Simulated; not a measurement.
Method: DFT PBE, scalar-relativistic, plane waves, PAW. All cells share a 420 eV cutoff and Γ-centred k meshes spaced at most about 0.3 Å⁻¹ (about 0.25 or finer for metals, 2π included). No spin polarisation in the final relaxations.

These are static total energies at zero pressure.

Two relaxed structures of PdPtSe2:

A.

```xyz
8
Lattice="4.3261 0.0000 0.0000 0.0000 4.3261 0.0000 0.0000 0.0000 7.6540" Properties=species:S:1:pos:R:3 pbc="T T T"
Pd    2.1631    0.0000    2.2486
Pd    0.0000    2.1631    5.4054
Pt    0.0000    0.0000    0.0000
Pt    2.1631    2.1631    0.0000
Se    0.0000    0.0000    3.8270
Se    2.1631    2.1631    3.8270
Se    2.1631    0.0000    6.2338
Se    0.0000    2.1631    1.4201
```

B.

```xyz
4
Lattice="3.7403 0.0000 0.0000 0.0000 3.7403 0.0000 0.0000 0.0000 5.2901" Properties=species:S:1:pos:R:3 pbc="T T T"
Pd    0.0000    0.0000    0.0000
Pt    1.8702    1.8702    2.6450
Se    0.0000    0.0000    2.6450
Se    1.8702    1.8702    0.0000
```

Question: Which would you expect to be lower, and how large is the difference?

Answer: B is lower, by 186 meV/atom. A has space group P4/nmm (No. 129), 17.9 Å³/atom and no gap on its mesh; B has Pd and Pt ordered on rock salt sites, space group P4/mmm (No. 123), 18.5 Å³/atom and no gap. Counting Se atoms around Pd and Pt (those within 1.25 times the shortest such distance or 1.15 times the sum of covalent radii, 1.27 where that leaves under three; a plus sign parts nearer from farther groups), A has Pd 4+4, Pt 4 and B has Pd 6, Pt 6. The lower one is the more open, so pressure narrows the difference. Both come from invented guesses. A third cell relaxed alike, in P-3m1, lies 77 meV/atom below the lower of the two.

These runs have no spin–orbit coupling, which can matter for Pt. Cells relaxed within their symmetry can be saddle points.

Time and hardware: 3 of the runs behind this (PBE cell relaxation; inputs of 4 to 8 atoms) needed 2 to 8.4 min of wall time each, on one thread of Arm Neoverse V2. Launch command: `dft run input.yaml --threads 1 --pin off --max-ram 2560MiB --backend cpu --events-out ev --progress --plain --runs-dir out`. The hosts were shared, and the program was a development build.
